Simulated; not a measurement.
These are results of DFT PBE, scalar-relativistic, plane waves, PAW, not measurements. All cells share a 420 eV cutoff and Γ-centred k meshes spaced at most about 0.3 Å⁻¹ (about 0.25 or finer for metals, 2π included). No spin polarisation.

These are static total energies at zero pressure.

Two relaxed structures of GeAs5:

A.

```
Ge As
1.0
     9.11707    0.00000    0.00000
    -4.55853    7.89561    0.00000
     0.00000    0.00000    2.54211
Ge As
1 5
Direct
  0.00000 0.00000 0.00000
  0.50000 0.00000 0.00000
  0.00000 0.50000 0.00000
  0.50000 0.50000 0.00000
  0.33333 0.66667 0.00000
  0.66667 0.33333 0.00000
```

B.

```
Ge As
1.0
     5.19837    0.00000    0.00000
    -2.59918    4.50192    0.00000
     0.00000    0.00000    5.21591
Ge As
1 5
Cartesian
  0.0000 0.0000 0.0000
  3.7215 0.0000 2.6080
  0.7384 1.2790 2.6080
  -1.8607 3.2229 2.6080
  2.5992 1.5006 0.0000
  0.0000 3.0013 0.0000
```

Question: Which would you expect to be lower, and how large is the difference?

Answer: B is lower, by 151 meV/atom. A has space group P6/mmm (No. 191), 30.5 Å³/atom and no gap on its mesh; B has Ge and As ordered on hcp sites, space group P-62m (No. 189), 20.3 Å³/atom and no gap. Counting As atoms around Ge (those within 1.25 times the shortest such distance or 1.15 times the sum of covalent radii, 1.27 where that leaves under three; a plus sign parts nearer from farther groups; the shortest distance is added where it exceeds 1.18 times the sum of covalent radii), A has Ge 6+18 from 4.6 Å and B has Ge 12 from 3.0 Å. A holds Ge–Ge chains (shortest 2.54 Å) and As–As bonds in all directions (shortest 2.54 Å); B holds As–As units of three or more atoms (shortest 2.56 Å). The denser one is the lower, and pressure would at first widen the difference. Even the lower one lies +0.42 eV/atom against the reference forms of the elements (uncorrected), so neither is stable at this level. Both come from invented guesses. The lowest form computed isn't among them: it has space group P6/mmm (No. 191), 19.7 Å³/atom and lies 19 meV/atom below the best shown.

In P6/mmm, P-62m an odd number of electrons in the primitive cell allows no gap without spin; a larger cell or a magnetic state could open one. Cells relaxed within their symmetry can be saddle points. Some candidate types were left out of the draw beforehand, so a known form may be missing.
